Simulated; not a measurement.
**SnBiO₄: reading a single point**

```yaml
crystal:
  lattice:
    - [0.00000, 4.86216, 0.00000]
    - [5.43366, 0.00000, 0.00000]
    - [-1.58132, 2.43108, -5.78238]
  atoms:
    - { symbol: Bi, position: [0.76250, 0.75000, 0.50000] }
    - { symbol: Bi, position: [0.23750, 0.25000, 0.50000] }
    - { symbol: Sn, position: [0.00000, 0.00000, 0.00000] }
    - { symbol: Sn, position: [0.50000, 0.50000, 0.00000] }
    - { symbol: O, position: [0.99600, 0.96600, 0.69000] }
    - { symbol: O, position: [0.18600, 0.53400, 0.31000] }
    - { symbol: O, position: [0.00400, 0.03400, 0.31000] }
    - { symbol: O, position: [0.81400, 0.46600, 0.69000] }
    - { symbol: O, position: [0.35400, 0.17800, 0.87600] }
    - { symbol: O, position: [0.73000, 0.32200, 0.12400] }
    - { symbol: O, position: [0.64600, 0.82200, 0.12400] }
    - { symbol: O, position: [0.27000, 0.67800, 0.87600] }
```

Method: r2SCAN, no spin polarisation; PAW, plane waves to 500 eV, 5×5×5 Γ-centred mesh, gaussian occupations (width 0.2867 eV), atoms fixed.

(1) How is the charge shared?

(2) Is there a gap?

(3) Is it stable against the elements?

(4) Which atom feels the largest force, and which way?

(5) Is the cell too large or too small?

(6) Describe some of the short contacts.

Origin: a known structure type with other elements, at an estimated volume, so it need not be a known compound. Caveats: many states at the Fermi level without spin polarisation, so a magnetic state may lie lower; wide smearing.

## Answers

(1) Bader charges in e: Sn +2.69, Bi +2.06, O -1.19. In the mean Sn gives up most and O takes most.

(2) It is a metal, with about 8.9 states/eV a cell as the mean within 0.25 eV of the Fermi level, mostly O p (87 %).

(3) -1.19 eV an atom against the elements' usual phases (free molecules for gases, crystals otherwise, with no correction for O₂ or N₂), so it is bound against them; other compounds may still compete. Relaxing would lower it.

(4) The largest is on O5 (and as large on other atoms): 1.43 eV/Å, components (0.22, -0.68, 1.24). It makes 175° with the line to a nearest neighbour, Sn3 at 1.98 Å, pointing away from it.

(5) The pressure is 14.3 GPa (compression positive), so with the atoms held at these fractions the cell would first expand; the forces are large, so a full relaxation may end otherwise. The principal stresses 11.8, 15.0, 16.1 GPa differ, so its shape would change too.

(6) Sn–O at 1.97 Å: least valence density 0.79 e/Å³ and ELF 0.24 there. Bi–O at 2.13 Å: least valence density 0.68 e/Å³ and ELF 0.28 there. These are pseudo-fields; inside the PAW spheres they differ from the all-electron ones.

Cost: the run behind this (12 atoms in its input) took 2.9 min of wall time on one thread (processor not recorded). The program was a development build.
